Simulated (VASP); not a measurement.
Here is a VASP 6.6.1 calculation.

INCAR

```
SYSTEM = GeSe
ALGO = Normal ; EDIFF = 1E-6
ENCUT = 520 ; GGA = PS
ISIF = 2 ; ISMEAR = -1
LASPH = .True. ; LCHARG = .False.
LREAL = .False. ; LWAVE = .False.
NBANDS = 17 ; NELM = 60
PREC = Accurate ; SIGMA = 0.02
```

Contents of KPOINTS:

```
k-points
0
Gamma
  6 6 6
  0 0 0
```

POSCAR

```
GeSe
1.0
    3.4696057630      0.0000000000      0.0000000000
    0.0000000000      3.4696057630      0.0000000000
    0.0000000000      0.0000000000      3.4696057630
Ge Se
1 1
Direct
    0.0000000000      0.0000000000      0.0000000000
    0.5000000000      0.5000000000      0.5000000000
```

Potentials or basis: VASP PAW PBE potentials, release 64 (Ge_d, Se).

Command:

```console
$ cat potpaw_PBE.64/Ge_d/POTCAR potpaw_PBE.64/Se/POTCAR > POTCAR
$ mpirun -np 1 vasp_std > vasp.out
```

(1) Estimate the pressure.

(2) What does it give for the band gap on the k mesh?

Results:

(1) -2.9 GPa.

(2) none (metal or under the smearing width).

Caveat: the PAW data sets were made with another functional, which shifts forces and pressure a little.

Cost: the PBEsol single point behind this (2 atoms in its input) took 18 s of wall time on one MPI rank of Intel Xeon Platinum 8175M (Skylake/Cascade Lake). The host was shared with other jobs.
